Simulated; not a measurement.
Quadrupolar parameters in WO3 under strain

The cell is a computed structure from the Materials Project (it need not be an observed phase), relaxed with PBE at fixed cell and then changed (z stretched by 4 %).

```xyz
16
Lattice="5.2366 0.0000 0.0000 0.0000 5.2366 0.0000 0.0000 0.0000 8.2151" Properties=species:S:1:pos:R:3 pbc="T T T"
W     0.0000    2.6183    1.7752
W     0.0000    2.6183    5.8828
W     2.6183    0.0000    2.3324
W     2.6183    0.0000    6.4399
O     1.5618    1.5618    6.1613
O     4.1801    4.1801    2.0538
O     1.5618    3.6748    2.0538
O     1.0565    1.0565    2.0538
O     4.1801    1.0565    6.1613
O     3.6748    3.6748    6.1613
O     1.0565    4.1801    6.1613
O     3.6748    1.5618    2.0538
O     0.0000    2.6183    8.1640
O     2.6183    0.0000    4.1586
O     0.0000    2.6183    4.0565
O     2.6183    0.0000    0.0511
```

Atoms are numbered from 1 in the order listed; like atoms form one site, named after its first atom.

All values are calculated (DFT, PBE, plane waves and PAW, scalar-relativistic, 420 eV cutoff, Γ-centred 4×4×3 k-points, Fermi–Dirac smearing 0.02 eV), not measured.

Conventions: |V_zz| ≥ |V_yy| ≥ |V_xx|, η = (V_xx − V_yy)/V_zz, C_Q = eQV_zz/h.

O-17: I = 5/2, Q = -25.58 mb. Quadrupole moments are those of Pyykkö's year-2017 table.

Task: What field gradients does the calculation give at each kind of site?

Result: 

| site | atoms (order as listed) | first shell | V_xx, V_yy, V_zz (10²¹ V/m²) | η | C_Q (MHz) |
| --- | --- | --- | --- | --- | --- |
| W | 1, 2, 3, 4 | 6 O at 1.83–2.28 Å | -15.55, -15.55, 31.1 | 0.00 | – |
| O5 | 5, 6, 7, 8, 9, 10, … | 2 W at 1.91 Å, angle 158° | -1.56, -3.02, 4.58 | 0.32 | -2.83 |
| O13 | 13, 14, 15, 16 | 2 W at 1.83–2.28 Å, angle 180° | -1.64, -1.64, 3.28 | 0.00 | -2.03 |

An axis of threefold or higher order runs through W and O13, so V_zz lies along it and η is zero.

W has no stable isotope with a ground-state quadrupole moment in the table, so no C_Q is given.

Without spin–orbit coupling the gradients at and beside W can be off by some per cent, at some sites by more. At this changed cell the PBE pressure is -5 GPa. The atoms aren't relaxed in the changed cell (largest force 2.2 eV/Å).

The run took 35 s of wall time (35 s of CPU time) and 0.58 GiB at its peak, on 1 thread of Arm Neoverse N1 (aarch64; 8 cores open to the job, memory cap 3.0 GiB, no GPU), a shared host with a load of 0.5 a core.
